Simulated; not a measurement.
The calculation used DFT PBE, scalar-relativistic, plane waves, PAW. All cells share a 420 eV cutoff and Γ-centred k meshes spaced at most about 0.3 Å⁻¹ (about 0.25 or finer for metals, 2π included). Spin is collinear in cells that carry moments; the others ran without spin or lost their moments.

Temperature and zero-point effects are left out.

Compare these two cells of YbRh2, each relaxed at this level.

A. (parallel moments up to 0.3 μB)

Space group P6/mmm (No. 191). a = 4.468 Å, b = 4.468 Å, c = 3.144 Å, α = 90.00°, β = 90.00°, γ = 120.00°
| atom | site | symmetry | x | y | z |
| --- | --- | --- | --- | --- | --- |
| Yb | 1b | 6/mmm | 0.0000 | 0.0000 | 0.5000 |
| Rh | 2c | -6m2 | 0.3333 | 0.6667 | 0.0000 |

B. (no moments)

Space group Fd-3m:1 (No. 227). a = 7.525 Å, b = 7.525 Å, c = 7.525 Å, α = 90.00°, β = 90.00°, γ = 90.00°
```csv
atom,site,symmetry,x,y,z
Yb,8b,-43m,0.0000,0.0000,0.5000
Rh,16c,.-3m,0.1250,0.1250,0.1250
```

Problem. Which is lower in energy, and by how much?

Solution. B is lower, by 275 meV/atom. A has space group P6/mmm (No. 191), 18.1 Å³/atom and no gap on its mesh; B has the cubic Laves (C15) type, space group Fd-3m (No. 227), 17.8 Å³/atom and no gap. Counting all near atoms (those within 1.25 times the shortest distance at each site; a plus sign parts nearer from farther groups), A has Yb 14, Rh 3+8 and B has Yb 16, Rh 6+6. Their magnetic states differ too. In A, Yb is surrounded by 12 Rh at 3.02 Å and 2 Yb at 3.14 Å; around Rh lie 3 Rh at 2.58 Å, 6 Yb at 3.02 Å and 2 Rh at 3.14 Å. In B, Yb has 12 Rh at 3.12 Å and 4 Yb at 3.26 Å; Rh is surrounded by 6 Rh at 2.66 Å and 6 Yb at 3.12 Å. Origin: A, invented; B, reached from a cell as deposited in COD, among other starts.

The 4f shell of Yb is treated without a Hubbard U. Another magnetic order may lie lower. Cells relaxed within their symmetry can be saddle points.
